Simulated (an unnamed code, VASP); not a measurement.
Cu: VASP beside the unnamed code

```xyz
2
Lattice="0.0000 2.4628 2.4628 2.4628 0.0000 2.4628 2.4628 2.4628 0.0000" Properties=species:S:1:pos:R:3 pbc="T T T"
Cu   -0.4679   -0.7635   -0.7635
Cu    0.4679    0.7635    0.7635
```

Change from the starting cell: shortest bond scaled by 0.76, LAPW.

Alike in both runs: task single point; functional PBE; k mesh 11 × 11 × 11; occupations fermi-dirac, width 0.05 eV; no spin polarisation.

```csv
,VASP,unnamed code
version,VASP 6.6.1,unnamed code
potentials or method,"VASP PAW PBE potentials, release 64 (Cu), cutoff 520 eV","all-electron LAPW, scalar-relativistic"
```

```csv
,VASP,unnamed code,unnamed code less VASP
pressure (GPa),58.8,68.7,+9.98
largest component of the traceless stress (GPa),60.15,70.17,+10.015
rms of the force components (eV/Å),11.651,13.639,+1.9878
```

Atom by atom the forces differ by 1.988 eV/Å (rms over components). The unnamed code ran all-electron here, so the differences hold the error of VASP's frozen core and of both bases.

Caveats: so large a pressure means that the cell lies far from this level's equilibrium, or that cutoff or potentials fall short (VASP); forces of over 1 eV/Å show positions far from the minimum, so gaps and moduli don't describe the material at rest.

How long it took:

- unnamed code: 171 s of wall time on 1 thread of an Arm Neoverse V1, started by `dft run input.yaml --threads 1 --pin off --max-ram 2048MiB --backend cpu --events-out ev --progress --plain --runs-dir out`.

Each run was timed once on a shared host, so it is rough. A run may also have computed things that aren't shown. The unnamed code was a development build.
